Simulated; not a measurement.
# The perfect zigzag graphene nanoribbon (N = 5, H edges), part 2 of 4

What gap, if any, does the zigzag graphene nanoribbon (N = 5, H edges) have, and how does it change with the functional and under strain?

DFT PBE, plane waves, PAW; relaxation of a wire's period (the session's first sound run).

So far. Step 2 (The relaxed wire): The cell's length comes to 2.463 Å with an absolute moment of 0.82 μB a cell.

## (3) The perfect wire

This step: DFT PBE, plane waves, PAW; channels and complex bands of a perfect wire.

At the relaxed period the Bloch states of the perfect wire are found at each energy: those that move forward count the open channels, and those that decay describe how a disturbance dies away inside the wire itself. An energy step of 0.035 eV is under the 0.039 eV that the program asks for its thermal average at 300 K.

The input, input.yaml:

```yaml
crystal:
  lattice:
    - [18.37, 0.0, 0.0]
    - [0.0, 7.0, 0.0]
    - [0.0, 0.0, 2.4633646388]
  atoms:
    - { symbol: H, position: [0.189149053, 0.5, 0.0] }
    - { symbol: C, position: [0.248602659, 0.5, 0.0], spin: 0.05 }
    - { symbol: C, position: [0.402733653, 0.5, 0.0] }
    - { symbol: C, position: [0.480711588, 0.5, 0.0] }
    - { symbol: C, position: [0.635725321, 0.5, 0.0] }
    - { symbol: C, position: [0.714301056, 0.5, 0.0] }
    - { symbol: C, position: [0.285698981, 0.5, 0.5] }
    - { symbol: C, position: [0.364274623, 0.5, 0.5] }
    - { symbol: C, position: [0.519288273, 0.5, 0.5] }
    - { symbol: C, position: [0.597266243, 0.5, 0.5] }
    - { symbol: C, position: [0.751397438, 0.5, 0.5], spin: -0.05 }
    - { symbol: H, position: [0.810851112, 0.5, 0.5] }
magnetization:
  spin_polarized: true
kpoints:
  mp_grid: { grid: [1, 1, 33] }
  band_path: { path: ["Γ", Z], npoints: 50 }
scf:
  occupations: { method: fermi_dirac, width: 0.05 }
hamiltonian:
  xc: pbe
output:
  transmission:
    e_range: [-2, 2]
    de: 0.035
    kmesh: [1, 1]
    reduced_basis: true
    leads: [[0, 0]]
  dos: { e_range: [-5, 4] }
  write_potential: true
  write_density: true
  volumetric_format: npy
  elf: true
```

The run is started by

```sh
$ dft run input.yaml --threads 8 --pin off --max-ram 16384MiB --backend cpu --events-out ev --progress --plain --runs-dir out
```

Numbers of over 12 decimals in the logs are rounded to 6 here.

Output:

```text
[...]
Crystal: 12 atoms, lattice volume = 316.764 Å³
Basis set: ecut = 420 eV, 6155 PW (Γ)
Bands: 34, of which v1, the nominal top of the filled ones, is band 21 counted from 1 (20 counted from 0)
Symmetry: 4 space group operations
[...]
k-points: 17 of 33
[...]
Starting moments: Σ|m| = 0.1 μB on 2 of 12 sites
[...]
SCF iter   1: F=—  HF=-2547.534482 eV  |F-HF|=—  |Δ(HF+E_count)|=         —  Δρ=3.70e-2 (↑3.70e-2 ↓3.70e-2)  dr2=1.71e1  dr2_m=1.41e-3  M=-0.000 μB ∫|m|=0.116 μB  β_m=1.00  ethr=3.10e-3  ⟨swp⟩=7.2  Hψ=6209  notcnv=0  defer=52
[...]
spin=Collinear: LDOS preconditioning applied to the charge; magnetization (m = ρ↑ − ρ↓) channel mixes plain (no charge-response kernel on spin).
SCF iter   2: F=—  HF=-2543.374708 eV  |F-HF|=—  |Δ(HF+E_count)|=    4.16e0  Δρ=2.37e-2 (↑2.37e-2 ↓2.37e-2)  dr2=7.14e0  dr2_m=3.47e-3  M=-0.000 μB ∫|m|=0.230 μB  β_m=1.00  ethr=3.10e-3  ⟨swp⟩=2.9  Hψ=2475  notcnv=0  defer=210
[...]
SCF iter  16: F=-2540.740287 eV  HF=-2540.740287 eV  |F-HF|=1.06e-10  |Δ(HF+E_count)|=  3.54e-10  Δρ=1.99e-7 (↑1.99e-7 ↓1.87e-7)  dr2=1.80e-10  dr2_m=6.80e-11  M=-0.000 μB ∫|m|=0.819 μB  ethr=5.87e-12  ⟨swp⟩=3.5  Hψ=2984  notcnv=0
SCF 1 converged in 16 iterations: F = -2540.740287 eV  dr2 = 1.80e-10
[...]
transmission: 8 of 48 steps passed
transmission: 12 of 48 steps passed
[...]
transmission: 48 of 48 steps passed
WARN: The output density's exchange-correlation potential varies sharply where the density is thin. Do not read a vacuum level from v_tot or v_xc, or from such a field of the output density. On a cell that repeats whose density bears no net charge and no dipole along the vacuum's axis use v_es (v_loc + v_h of the components); under efield.dipole_correction with no amplitude use v_es + v_field, which holds any externa [...]
NSCF: frozen V_eff on 51 k-points
Second SCF, for the conductance: iteration 1, dr2 7.948e-7 eV
Second SCF, for the conductance: iteration 2, dr2 2.444e-8 eV
Second SCF, for the conductance: iteration 3, dr2 6.525e-8 eV
Second SCF, for the conductance: iteration 4, dr2 3.833e-8 eV
Second SCF, for the conductance: iteration 5, dr2 2.354e-8 eV
Second SCF, for the conductance: iteration 6, dr2 3.458e-8 eV
Second SCF, for the conductance: iteration 7, dr2 2.750e-9 eV
Second SCF, for the conductance: iteration 8, dr2 1.733e-10 eV
transmission: 8 of 48 steps passed
transmission: 12 of 48 steps passed
[...]
transmission: 48 of 48 steps passed
SCF converged after 16 iterations
Magnetization: -0.0000 μB (21.0000 up, 21.0000 down)
Absolute magnetization: 0.8185 μB (∫|ρ↑−ρ↓|, with the PAW one-centre terms)
[...]
Per-site moments (μB) at R_I (Å): [(-0.00206394, 0.450517), (0.053517, 0.450517), (-0.013209, 0.585717), (0.013317, 0.586161), (-0.028498, 0.585717), (0.022676, 0.580648), (-0.022676, 0.580648), (0.028498, 0.585717), (-0.013317, 0.586161), (0.013209, 0.585717), (-0.053517, 0.450518), (0.00206396, 0.450518)]
Free energy (F): -2540.740287 eV
[...]
Internal energy: -2540.739282 eV  (E = F + TS)
E sigma→0 (E₀):  -2540.739784 eV
Entropy (-TS):   -0.001005 eV (-0.084 meV/atom)
Fermi energy:    -0.820679 eV
[...]
--- Band table (eV; the first three rows and the last of 34) ---
  k-point 0 ↑: bands = [... 17 lower, -4.8873, -4.1233, -4.0801, -3.7580, 1.6933, 2.0210, 2.4037, 2.5287, ... 9 higher]
  k-point 1 ↑: bands = [... 17 lower, -4.9579, -4.1887, -4.1015, -3.7384, 1.6899, 2.0413, 2.4252, 2.5494, ... 9 higher]
  k-point 2 ↑: bands = [... 17 lower, -5.0213, -4.3768, -4.1674, -3.6801, 1.6778, 2.1019, 2.4895, 2.6113, ... 9 higher]
  k-point 16 ↓: bands = [... 17 lower, -3.2081, -3.0672, -2.9990, -1.2472, -0.5359, 1.1528, 1.3493, 1.5824, ... 9 higher]
--- Transmission ---
  basis      : 1123 plane waves across, 4 finite elements along
  points     : 1, standing for a mesh of 1 x 1
  filling    : by a second SCF (8 iterations) under fermi_dirac of width 0.025852 eV on a mesh of 1 x 1 x 70, whose Fermi level is -0.813788 eV
  energies   : 115 from -2.000000 to 1.990000 eV about the Fermi level, 0.035000 eV apart; the leads are filled to 0.000000 eV, and channels, transmission and decay are at -0.005000 eV
  crystal 0  : H2C10, at the sites [0, 0], period 2.4634 Å: whole cells are its period
    offset         : up to 0.0000 Å between an atom of the period and one for which it stands
    filled         : 0.7 meV over the level at which it is neutral
    channels       : 0.000000e0 up, 0.000000e0 down
    conductance    : 1.3539e10 S/m² at 300 K; may be off by some 0.9 % by where its bands' edges are placed, 1.9 % from the distance to neutral
    slowest decay  : 0.0692 /Å at (0.0000, 0.0000)
```

Elapsed: 14 min, on 8 threads of Arm Neoverse V1, shared host; peak memory 2.5 GiB.

Numbers from this step:

- channels at the energy nearest the Fermi level, spin up: 0
- channels at the energy nearest the Fermi level, spin down: 0
- conductance of the lead as this run defines it: 2.25e-4 G₀
- slowest decay in the lead at the energy nearest the Fermi level: 0.0692 Å⁻¹
- band gap: 0.508 eV

Open channels of the lead against energy, zero at the Fermi level:

```
energy (eV)  spin up  spin down
     -2.000        3          3
     -1.790        3          3
     -1.615        3          3
     -1.405        1          1
     -1.195        1          1
     -0.985        1          1
     -0.810        1          1
     -0.600        1          1
     -0.390        2          2
     -0.215        0          0
     -0.005        0          0
      0.205        0          0
      0.415        1          1
      0.590        1          1
      0.800        1          1
      1.010        1          1
      1.185        1          1
      1.395        1          1
      1.605        3          3
      1.815        3          3
```

Spin up; the slowest values at each energy, most degenerate partners merged, listed up to 1.5 1/Å. The Im kz of the slowest decaying states by energy, zero at the Fermi level:

```
energy (eV)  decay 1 (Å⁻¹)  decay 2 (Å⁻¹)  decay 3 (Å⁻¹)  decay 4 (Å⁻¹)
     -2.000         0.0887          0.314          0.382          0.420
     -1.790          0.127          0.334          0.393          0.429
     -1.615          0.147          0.348          0.402          0.435
     -1.405         0.0897          0.161          0.364          0.411
     -1.195          0.118          0.169          0.378          0.421
     -0.985          0.133          0.169          0.391          0.429
     -0.810          0.138          0.164          0.401          0.435
     -0.600          0.136          0.144          0.411          0.442
     -0.390          0.130          0.149          0.420          0.448
     -0.215         0.0307          0.142          0.161          0.427
     -0.005         0.0692          0.143          0.158          0.435
      0.205         0.0565          0.121          0.130          0.442
      0.415          0.111          0.142          0.448          0.464
      0.590          0.125          0.157          0.452          0.467
      0.800          0.129          0.162          0.457          0.469
      1.010          0.122          0.159          0.460          0.470
      1.185          0.110          0.151          0.463          0.471
      1.395         0.0834          0.136          0.465          0.471
      1.605          0.112          0.467          0.471          0.471
      1.815         0.0711          0.468          0.468          0.470
```

Spin down; the slowest values at each energy, most degenerate partners merged, listed up to 1.5 1/Å. Im kz of the slowest decaying states against energy, zero at the Fermi level:

```
energy (eV)  decay 1 (Å⁻¹)  decay 2 (Å⁻¹)  decay 3 (Å⁻¹)  decay 4 (Å⁻¹)
    -2.0000         0.0887          0.314          0.382          0.420
    -1.7550          0.132          0.337          0.395          0.430
    -1.5100         0.0648          0.155          0.357          0.407
    -1.2650          0.111          0.167          0.374          0.418
    -0.9850          0.133          0.169          0.391          0.429
    -0.7400          0.138          0.159          0.404          0.437
    -0.4950          0.119          0.132          0.416          0.445
    -0.2500          0.140          0.160          0.426          0.451
    -0.0050         0.0692          0.143          0.158          0.435
     0.2400         0.0450          0.109          0.115          0.443
     0.4850          0.118          0.150          0.449          0.465
     0.7650          0.129          0.162          0.456          0.469
     1.0100          0.122          0.159          0.460          0.470
     1.2550          0.103          0.147          0.464          0.471
     1.5000         0.0607          0.125          0.466          0.471
     1.7450         0.0877          0.468          0.469          0.470
```

The electronic bands at the labelled points (eV, zero at the Fermi level):

```
  point  up 20  up 21  up 22  up 23  down 20  down 21  down 22  down 23
      Γ  -3.26  -2.94   2.51   2.84    -3.26    -2.94     2.51     2.84
halfway  -3.02  -1.64   1.80   3.34    -3.02    -1.64     1.80     3.34
      Z  -2.25  -0.43   0.28   2.06    -2.25    -0.43     0.28     2.06
```

Spin density in the ca plane at fractional y = 0.500, with atoms of H and C within 0.2 Å of it.

Values in units of 1e-2 e/Å³, 24 rows by 13 columns, each cell a mean:
```
 0.0  0.0  0.0  0.0  0.0  0.0  0.0  0.0  0.0  0.0  0.0  0.0  0.0
 0.0  0.0  0.0  0.0  0.0  0.0  0.0  0.0  0.0  0.0  0.0  0.0  0.0
 0.0  0.0  0.0  0.0  0.0  0.0  0.0  0.0  0.0  0.0  0.0  0.0  0.0
 0.0  0.0  0.0  0.1  0.1  0.2  0.2  0.2  0.2  0.1  0.1  0.0  0.0
 0.0  0.1  0.1  0.1  0.3  0.5  0.9  0.9  0.5  0.3  0.1  0.1  0.1
 0.3  0.3  0.1 -0.2 -0.7 -2.9 -7.4 -7.4 -2.9 -0.7 -0.2  0.1  0.3
 2.7  2.1  1.3  0.6 -0.1 -1.1 -2.7 -2.7 -1.1 -0.1  0.6  1.3  2.1
 0.4  0.4  0.3  0.2  0.1  0.1  0.0  0.0  0.1  0.1  0.2  0.3  0.4
-3.1 -2.0 -0.6 -0.2  0.0  0.1  0.2  0.2  0.1  0.0 -0.2 -0.6 -2.0
-0.4 -0.3 -0.1  0.1  0.4  0.8  1.4  1.4  0.8  0.4  0.1 -0.1 -0.3
 0.0  0.0  0.0  0.0  0.0  0.0  0.0  0.0  0.0  0.0  0.0  0.0  0.0
 0.2  0.2  0.1 -0.1 -0.2 -0.6 -1.4 -1.4 -0.6 -0.2 -0.1  0.1  0.2
 1.5  1.0  0.4  0.2  0.0  0.0 -0.1 -0.1  0.0  0.0  0.2  0.4  1.0
-0.4 -0.3 -0.2 -0.1 -0.1  0.0  0.0  0.0  0.0 -0.1 -0.1 -0.2 -0.3
-1.3 -1.0 -0.5 -0.2  0.1  0.5  1.1  1.1  0.5  0.1 -0.2 -0.5 -1.0
-0.1 -0.1  0.0  0.1  0.3  0.9  2.1  2.1  0.9  0.3  0.1  0.0 -0.1
 0.0  0.0 -0.1 -0.3 -0.6 -0.9 -1.3 -1.3 -0.9 -0.6 -0.3 -0.1  0.0
 7.4  4.6  1.2  0.0 -0.7 -1.3 -1.9 -1.9 -1.3 -0.7  0.0  1.2  4.6
 3.7  2.3  0.7  0.2  0.0 -0.1 -0.2 -0.2 -0.1  0.0  0.2  0.7  2.3
-1.0 -0.8 -0.4 -0.2 -0.1 -0.1  0.0  0.0 -0.1 -0.1 -0.2 -0.4 -0.8
-0.1 -0.1 -0.1  0.0  0.0  0.0  0.0  0.0  0.0  0.0  0.0 -0.1 -0.1
 0.0  0.0  0.0  0.0  0.0  0.0  0.0  0.0  0.0  0.0  0.0  0.0  0.0
 0.0  0.0  0.0  0.0  0.0  0.0  0.0  0.0  0.0  0.0  0.0  0.0  0.0
 0.0  0.0  0.0  0.0  0.0  0.0  0.0  0.0  0.0  0.0  0.0  0.0  0.0
```
Columns run along c (2.5 Å), rows up along a (18.4 Å). Atoms in or near the plane, at fractional coordinates: H at (0.00, 0.19), C at (0.00, 0.25), C at (0.00, 0.40), C at (0.00, 0.48), C at (0.00, 0.64), C at (0.00, 0.71), C at (0.50, 0.29), C at (0.50, 0.36), C at (0.50, 0.52), C at (0.50, 0.60), C at (0.50, 0.75), H at (0.50, 0.81).

Valence density in the ca plane at fractional y = 0.500, with atoms of H and C within 0.2 Å of it. It is the smooth field of the valence electrons, not physical close to the nuclei.

Ten even steps from '0' (0.0 e/Å³) to '9' (2.0 e/Å³), each cell a mean:
```
0000000000000
0000000000000
0000000000000
0000000000000
0001257752100
2234689986432
8998876678899
9864211112468
9987543345789
4567899998765
1113579975311
5567899998765
9986533335689
9864211112468
8898876678898
2234689986432
1124689986421
7899887788998
9864211112468
6521000000125
0000000000000
0000000000000
0000000000000
0000000000000
```
Columns run along c (2.5 Å), rows up along a (18.4 Å). Atoms in or near the plane, at fractional coordinates: H at (0.00, 0.19), C at (0.00, 0.25), C at (0.00, 0.40), C at (0.00, 0.48), C at (0.00, 0.64), C at (0.00, 0.71), C at (0.50, 0.29), C at (0.50, 0.36), C at (0.50, 0.52), C at (0.50, 0.60), C at (0.50, 0.75), H at (0.50, 0.81).

ELF in the ca plane at fractional y = 0.500, with atoms of H and C within 0.2 Å of it. It is the smooth field of the valence electrons, not physical close to the nuclei.

Values in units of 1e-1, 24 rows by 13 columns, each cell a mean:
```
 0.0  0.0  0.0  0.0  0.0  0.0  0.0  0.0  0.0  0.0  0.0  0.0  0.0
 0.0  0.0  0.0  0.0  0.1  0.2  0.3  0.3  0.2  0.1  0.0  0.0  0.0
 0.0  0.1  0.2  1.0  2.8  4.5  5.3  5.3  4.5  2.8  1.0  0.2  0.1
 0.2  0.2  2.2  6.7  9.1  9.7  9.8  9.8  9.7  9.1  6.7  2.2  0.2
 0.3  0.5  3.7  8.0  9.5  9.9  9.9  9.9  9.9  9.5  8.0  3.7  0.5
 3.0  3.8  5.4  6.6  6.8  5.4  4.2  4.2  5.4  6.8  6.6  5.4  3.8
 1.9  3.6  7.1  8.5  8.5  6.8  4.2  4.2  6.8  8.5  8.5  7.1  3.6
 7.8  7.7  7.2  5.8  3.6  1.9  1.0  1.0  1.9  3.6  5.8  7.2  7.7
 2.3  3.4  6.1  7.3  6.9  5.6  4.0  4.0  5.6  6.9  7.3  6.1  3.4
 4.1  5.3  7.2  7.9  7.4  4.8  2.2  2.2  4.8  7.4  7.9  7.2  5.3
 0.7  1.1  2.4  4.6  6.7  7.8  8.2  8.2  7.8  6.7  4.6  2.4  1.1
 4.2  5.5  7.5  8.1  7.6  4.9  2.0  2.0  4.9  7.6  8.1  7.5  5.5
 2.6  3.5  6.0  7.1  6.6  5.3  3.8  3.8  5.3  6.6  7.1  6.0  3.5
 7.2  7.2  7.0  5.8  3.8  2.1  1.2  1.2  2.1  3.8  5.8  7.0  7.2
 2.3  4.0  7.3  8.6  8.5  6.7  4.1  4.1  6.7  8.5  8.6  7.3  4.0
 2.6  3.2  4.7  6.0  6.5  5.4  4.4  4.4  5.4  6.5  6.0  4.7  3.2
 1.9  2.5  3.9  5.5  6.5  6.2  5.6  5.6  6.2  6.5  5.5  3.9  2.5
 2.7  4.4  7.7  8.9  8.7  6.5  3.6  3.6  6.5  8.7  8.9  7.7  4.4
 6.6  6.8  7.2  6.8  5.1  3.0  1.8  1.8  3.0  5.1  6.8  7.2  6.8
 9.9 10.0  9.8  9.5  6.5  1.6  0.2  0.2  1.6  6.5  9.5  9.8 10.0
 9.4  9.4  8.7  6.8  3.1  0.5  0.1  0.1  0.5  3.1  6.8  8.7  9.4
 3.4  3.0  2.1  0.9  0.2  0.1  0.0  0.0  0.1  0.2  0.9  2.1  3.0
 0.1  0.1  0.0  0.0  0.0  0.0  0.0  0.0  0.0  0.0  0.0  0.0  0.1
 0.0  0.0  0.0  0.0  0.0  0.0  0.0  0.0  0.0  0.0  0.0  0.0  0.0
```
Columns run along c (2.5 Å), rows up along a (18.4 Å). Atoms in or near the plane, at fractional coordinates: H at (0.00, 0.19), C at (0.00, 0.25), C at (0.00, 0.40), C at (0.00, 0.48), C at (0.00, 0.64), C at (0.00, 0.71), C at (0.50, 0.29), C at (0.50, 0.36), C at (0.50, 0.52), C at (0.50, 0.60), C at (0.50, 0.75), H at (0.50, 0.81).

By hand: the program gives 1.3539 × 10^10 S/m² over the cell's cross-section of 128.59 Å² = 1.286 × 10^-18 m², so one cell conducts 1.741 × 10^-8 S. Divided by G0 = 2e²/h = 7.748 × 10^-5 S this is 2.2e-4 G0, a resistance of 57439 kΩ.

At the computed energy nearest the Fermi level there are 0 spin-up and 0 spin-down channels, and the thermal average gives 2.2e-4 G₀; the gap is 0.51 eV.

## (4) Another level of theory, level LDA, cutoff 420 eV

This step: DFT LDA, plane waves, PAW; bands of a perfect wire at the PBE geometry.

The atoms stay at the PBE geometry and the functional changes. At fixed atoms LDA and the gradient-corrected functionals usually give like bands; this run checks that. Against the first PBE run of this kind, the mesh along the wire has 25 points against 33.

input.yaml, as its differences from that of step 3:

```diff
@@ -21,3 +21,3 @@
 kpoints:
-  mp_grid: { grid: [1, 1, 33] }
+  mp_grid: { grid: [1, 1, 25] }
   band_path: { path: ["Γ", Z], npoints: 50 }
@@ -26,14 +26,2 @@
 hamiltonian:
-  xc: pbe
-output:
-  transmission:
-    e_range: [-2, 2]
-    de: 0.035
-    kmesh: [1, 1]
-    reduced_basis: true
-    leads: [[0, 0]]
-  dos: { e_range: [-5, 4] }
-  write_potential: true
-  write_density: true
-  volumetric_format: npy
-  elf: true
+  xc: lda
```

Output:

```text
[...]
Crystal: 12 atoms, lattice volume = 316.764 Å³
Basis set: ecut = 420 eV, 6155 PW (Γ)
Bands: 34, of which v1, the nominal top of the filled ones, is band 21 counted from 1 (20 counted from 0)
Symmetry: 4 space group operations
[...]
k-points: 13 of 25
[...]
Starting moments: Σ|m| = 0.1 μB on 2 of 12 sites
[...]
SCF iter   1: F=—  HF=-2467.283036 eV  |F-HF|=—  |Δ(HF+E_count)|=         —  Δρ=3.75e-2 (↑3.75e-2 ↓3.75e-2)  dr2=1.76e1  dr2_m=1.23e-3  M=-0.000 μB ∫|m|=0.108 μB  β_m=1.00  ethr=3.10e-3  ⟨swp⟩=7.0  Hψ=4765  notcnv=0  defer=52
[...]
SCF iter  18: F=-2459.975930 eV  HF=-2459.975930 eV  |F-HF|=1.23e-11  |Δ(HF+E_count)|=   1.36e-9  Δρ=7.00e-8 (↑4.99e-8 ↓7.00e-8)  dr2=2.90e-11  dr2_m=6.23e-12  M=-0.000 μB ∫|m|=0.611 μB  ethr=1.00e-12  ⟨swp⟩=2.0  Hψ=2532  notcnv=0
SCF 1 converged in 18 iterations: F = -2459.975930 eV  dr2 = 2.90e-11
[...]
SCF converged after 18 iterations
Magnetization: -0.0000 μB (21.0000 up, 21.0000 down)
Absolute magnetization: 0.6113 μB (∫|ρ↑−ρ↓|, with the PAW one-centre terms)
[...]
Per-site moments (μB) at R_I (Å): [(-0.00113645, 0.450517), (0.045015, 0.450517), (-0.00706202, 0.585717), (0.00767818, 0.586161), (-0.020163, 0.585717), (0.013003, 0.580648), (-0.013003, 0.580648), (0.020163, 0.585717), (-0.0076782, 0.586161), (0.00706202, 0.585717), (-0.045015, 0.450518), (0.00113646, 0.450518)]
Free energy (F): -2459.975930 eV
[...]
Internal energy: -2459.969748 eV  (E = F + TS)
E sigma→0 (E₀):  -2459.972839 eV
Entropy (-TS):   -0.006183 eV (-0.515 meV/atom)
Fermi energy:    -1.094890 eV
[...]
--- Band table (eV; the first three rows and the last of 26) ---
  k-point 0 ↑: bands = [... 17 lower, -5.1185, -4.3624, -4.2919, -4.0143, 1.3839, 2.0023, 2.3267, 2.4760, ... 9 higher]
  k-point 1 ↑: bands = [... 17 lower, -5.2379, -4.4732, -4.3300, -3.9803, 1.3787, 2.0375, 2.3633, 2.5118, ... 9 higher]
  k-point 2 ↑: bands = [... 17 lower, -5.2238, -4.7817, -4.4482, -3.8787, 1.3589, 2.1427, 2.4730, 2.6185, ... 9 higher]
  k-point 12 ↓: bands = [... 17 lower, -3.5114, -3.2628, -3.2353, -1.3641, -0.9392, 0.8431, 1.0601, 1.2837, ... 9 higher]
```

Run time: 20 s. Hardware: 8 threads; peak memory 1.1 GiB; 2.6 min of CPU time.

This step gave:

- energy at zero smearing: -2459.9728 eV
- absolute moment: 0.6113 μB
- band gap: 0.281 eV

The electronic bands at the labelled points (eV, zero at the Fermi level):

```
  point  up 20  up 21  up 22  up 23  down 20  down 21  down 22  down 23
      Γ  -3.20  -2.92   2.48   3.10    -3.20    -2.92     2.48     3.10
halfway  -3.01  -1.63   1.80   3.34    -3.01    -1.63     1.80     3.34
      Z  -2.23  -0.28   0.15   2.04    -2.23    -0.28     0.15     2.04
```

The gap is 0.281 eV, against 0.508 eV under PBE at the relaxed period, with an absolute moment of 0.61 μB a cell.

## (5) Levels at the same atoms, level PBEsol, cutoff 420 eV

This step: DFT PBEsol, plane waves, PAW; bands of a perfect wire at the PBE geometry.

The atoms stay at the PBE geometry and the functional changes. At fixed atoms LDA and the gradient-corrected functionals usually give like bands; this run checks that. Against the first PBE run of this kind, the mesh along the wire has 25 points against 33.

input.yaml, as its differences from that of step 4:

```diff
@@ -26,2 +26,2 @@
 hamiltonian:
-  xc: lda
+  xc: pbesol
```

Output:

```text
[...]
Crystal: 12 atoms, lattice volume = 316.764 Å³
Basis set: ecut = 420 eV, 6155 PW (Γ)
Bands: 34, of which v1, the nominal top of the filled ones, is band 21 counted from 1 (20 counted from 0)
Symmetry: 4 space group operations
[...]
k-points: 13 of 25
[...]
Starting moments: Σ|m| = 0.1 μB on 2 of 12 sites
[...]
k-point 0 ↑: bands = [... 17 lower, -4.8981, -4.1314, -4.0777, -3.8123, 1.6259, 2.0819, 2.4925, 2.6186, ... 9 higher]
  k-point 1 ↑: bands = [... 17 lower, -5.0202, -4.2447, -4.1157, -3.7783, 1.6202, 2.1171, 2.5301, 2.6546, ... 9 higher]
  k-point 2 ↑: bands = [... 17 lower, -5.0261, -4.5596, -4.2342, -3.6764, 1.5987, 2.2223, 2.6427, 2.7619, ... 9 higher]
  k-point 12 ↓: bands = [... 17 lower, -3.3108, -3.0589, -3.0332, -1.2542, -0.6347, 1.0712, 1.2903, 1.5074, ... 9 higher]
[key lines of the parts left out:]
SCF converged after 16 iterations
Magnetization: -0.0000 μB (21.0000 up, 21.0000 down)
Free energy (F): -2497.581421 eV
Fermi energy:    -0.875432 eV
```

Elapsed: 18 s, on 8 threads; peak memory 1.1 GiB; 2.4 min of CPU time.

The gap is 0.438 eV, against 0.508 eV under PBE at the relaxed period, with an absolute moment of 0.76 μB a cell.

(Continued in part 3 of 4.)

[Logs are printed without paths, hosts, clocks, repeated set-up lines and the standing remarks that a program may print on its own settings, such as how far it seeks lower states.]

[Hosts, paths, dates, database ids (printed as entryN), source tags and the programs' standing remarks are cut or masked in the printed files.]
